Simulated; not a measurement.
The elements of this relaxed trial crystal are hidden behind letters.

```
lattice vectors (Å)
   2.3203   -3.9674    0.0000
   2.3203    3.9674    0.0000
  -1.2766    0.0000    2.9749
fractional positions
X 0.7329 0.7329 0.1895
Z 0.3261 0.9849 0.9593
Z 0.9849 0.3261 0.9593
Q 0.6684 0.2923 0.0184
Q 0.9927 0.9927 0.8470
Q 0.2923 0.6684 0.0184
```

These are results of DFT PBE, scalar-relativistic, plane waves, PAW, not measurements. The final run on the 6-atom cell used 420 eV, a Γ-centred 6×6×8 mesh, 0.02 eV smearing and no spin polarisation.

```
Space group                              : Cm (No. 8)
Conventional cell                        : a = 4.641 Å, b = 7.935 Å, c = 3.237 Å, β = 113.2°
Volume per atom                          : 9.13 Å³
Density                                  : 2.75 g/cm³
Energy over the elements                 : −1.085 eV/atom
Gap on the 6×6×8 mesh of the 6-atom cell : 3.23 eV
```

Energies are uncorrected and count from the elements' standard states at the same level.

Q: X is a p-block element of period 3, Z is a p-block element of period 2 and Q is a p-block element of period 2. Which elements are they?

A: X = Al, Z = B, Q = N, so the formula is AlB2N3. Density times volume gives a mean mass of 2.75 × 9.13/1.6605 = 15.1 u per atom, and this set has 15.1 u. Among the elements that the hints allow, noble gases aside, only these give it. Al has 4 N at 1.84–1.99 Å; B is surrounded by 3 N at 1.44–1.52 Å; N on a site of symmetry 1 has 2 B at 1.44–1.45 Å and 1 Al at 1.84 Å; 1 more site not described.

Kohn–Sham gaps at this level usually fall short of measured ones. A later test with randomly moved atoms came back to the same energy, though modes that don't fit the test's cell weren't probed.

Wall times with 6 atoms in the input, where recorded: PBE single point, 5.8 s; PBE cell relaxation (2 runs), 28 s to 2.4 min each. They ran on one thread of Arm Neoverse V2. Launch command: `dft run input.yaml --threads 1 --pin off --max-ram 2560MiB --backend cpu --events-out ev --progress --plain --runs-dir out`. Each time covers all that its run computed. The hosts were shared with other jobs. The program was a development build.
